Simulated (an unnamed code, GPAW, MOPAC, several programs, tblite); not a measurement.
## What each method gives for BaClI (Janus 2H monolayer)

A free-standing Janus 2H monolayer of BaClI, relaxed with r2SCAN in the unnamed code, was computed with several methods. In-plane lattice: a = 4.677 Å, b = 4.677 Å, γ = 120.0°; thickness between the outer nuclei 3.73 Å. Ba is surrounded by 3 Cl at 3.12 Å and 3 I at 3.46 Å; Cl is surrounded by 3 Ba at 3.12 Å; I is surrounded by 3 Ba at 3.46 Å. All values are calculated for a non-magnetic cell, which may be hypothetical.

```yaml
crystal:
  lattice:
    - [4.67707, 0.00000, 0.00000]
    - [-2.33853, 4.05046, 0.00000]
    - [0.00000, 0.00000, 32.22040]
  atoms:
    - { symbol: Ba, position: [0.33333, 0.66667, 0.28550] }
    - { symbol: Cl, position: [0.66667, 0.33333, 0.33418] }
    - { symbol: I, position: [0.66667, 0.33333, 0.21831] }
```
Two periodic directions, a and b.

Gaps and times are for a single point on this cell. Times are rough, from shared hosts (Arm Neoverse V2), and each method has its own mesh and cell size. PM6 (MOPAC): levels, charges or heat of formation failed a check of plausibility, so no values are given. PM6 (MOPAC), PM7 (MOPAC), GFN2-xTB (tblite) treat a cluster of cells at its zone centre, which samples few k points: where these miss a band edge, the gap comes out too large for that reason alone. Gaps from k meshes are read at a limited set of points (mesh, symmetry points, PBE's band edges), so each method's own least gap may be somewhat smaller. xTB and the PM methods were fitted mostly to molecules, and can miss a solid's gap by electronvolts. Minimal bases can be far off for gaps. GLLB-SC's gap includes the derivative discontinuity. d marks a direct gap, i an indirect one (no mark: not told apart), a dash a value that wasn't computed or didn't pass its checks.

```
                              method              kind  gap (eV)  atoms computed  processor time
                         PM7 (MOPAC)    semi-empirical      7.30              12
                         PM6 (MOPAC)    semi-empirical         –              12
                   GFN2-xTB (tblite)     tight binding      3.37              12
light PBE (260 eV and a coarse mesh)  light plane-wave    3.74 i               3           4.4 s
              PBE/single zeta (GPAW)       small basis    3.70 i               3
                                 PBE         semilocal    3.74 i               3            16 s
                              r2SCAN         semilocal    4.06 i               3            40 s
                      GLLB-SC (GPAW)   model potential      6.81               3
```

Against r2SCAN (4.06 eV) and with closed or daggered gaps left aside, the nearest gap at the points sampled is that of PBE (-0.32 eV) and the farthest that of PM7 (MOPAC) (+3.24 eV). r2SCAN is only a yardstick of convenience: semilocal gaps usually lie below measured ones, which GLLB-SC and hybrids aim to mend.

Runs without a result: GFN1-xTB (tblite) (single point).

No spin-orbit coupling is included; it can move band edges with weight on the heavy atoms by tenths of an eV.
